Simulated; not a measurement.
Computed with DFT PBE, scalar-relativistic, plane waves, PAW. Cutoff 420 eV, Γ-centred meshes of about 0.25 Å⁻¹ or finer for metals and 0.3 Å⁻¹ for insulators (2π included), Gaussian smearing. No spin polarisation.

These are static total energies at zero pressure.

Two relaxed structures of Ga₂SbN₃:

A.

```
Ga Sb N
1.0
     3.25246    0.00000    0.00000
    -1.62623    2.81671    0.00000
     0.00000    0.00000    9.17393
Ga Sb N
2 1 3
Direct
  0.66667 0.33333 0.32919
  0.33333 0.66667 0.04324
  0.00000 0.00000 0.67994
  0.66667 0.33333 0.55295
  0.33333 0.66667 0.27256
  0.00000 0.00000 0.99212
```

B.

```
Ga Sb N
1.0
     5.19217   -2.88784    0.00000
     5.19217    2.88784    0.00000
     0.00000    0.00000    5.55095
Ga Sb N
4 2 6
Direct
  0.49566 0.15167 0.50239
  0.15167 0.49566 0.00239
  0.50434 0.84833 0.00239
  0.84833 0.50434 0.50239
  0.20312 0.79688 0.55687
  0.79688 0.20312 0.05687
  0.17294 0.43507 0.65505
  0.56493 0.82706 0.65505
  0.82265 0.17735 0.45505
  0.43507 0.17294 0.15505
  0.82706 0.56493 0.15505
  0.17735 0.82265 0.95505
```

Problem. Which form is favoured at zero pressure, and by what margin per atom?

Solution. B is lower, by 71 meV/atom. A has space group P3m1 (No. 156), 14.0 Å³/atom and no gap on its mesh; B has space group Cmc2_1 (No. 36), 13.9 Å³/atom and a gap of 1.54 eV. Counting N atoms around Ga and Sb (those within 1.25 times the shortest such distance or 1.15 times the sum of covalent radii, 1.27 where that leaves under three), A has Ga 4, Sb 3 and B has Ga 4, Sb 4. In A, Ga on its first site has 4 N at 1.95–2.05 Å; around Sb lie 3 N at 2.21 Å; around N on its first site lie 1 Ga at 2.05 Å and 3 Sb at 2.21 Å; 3 more sites not described. In B, Ga has 4 N at 1.94–2.04 Å; Sb is surrounded by 4 N at 2.22–2.31 Å; N on a site of symmetry 1 is surrounded by 3 Ga at 1.94–1.96 Å and 1 Sb at 2.31 Å; 1 more site not described. Both come from trial cells of a structure search.

No dispersion correction is applied, so the spacing and binding between layers, chains or molecules are poorly described (P3m1), and this can change margins and order among such cells. Spin–orbit coupling, which can matter for Sb, is left out. Kohn–Sham gaps at this level usually fall short of measured ones. The missing spin–orbit coupling can work the other way here. With atoms moved at random, B came back. A had no clear such test and can be a saddle point.

Wall time of the runs, where recorded: PBE cell relaxation (2 runs, 6 to 12 atoms), 81 s to 3.5 min each on one thread; PBE phonon run, 14 min on 3 threads. They ran on Intel Xeon Platinum 8375C (Ice Lake). Launch command of the longest: `dft run input.yaml --threads 3 --pin off --max-ram 7680MiB --backend cpu --events-out ev --progress --plain --runs-dir out`. Each time covers all that its run computed. The hosts were shared, so the times are rough. The program was a development build.
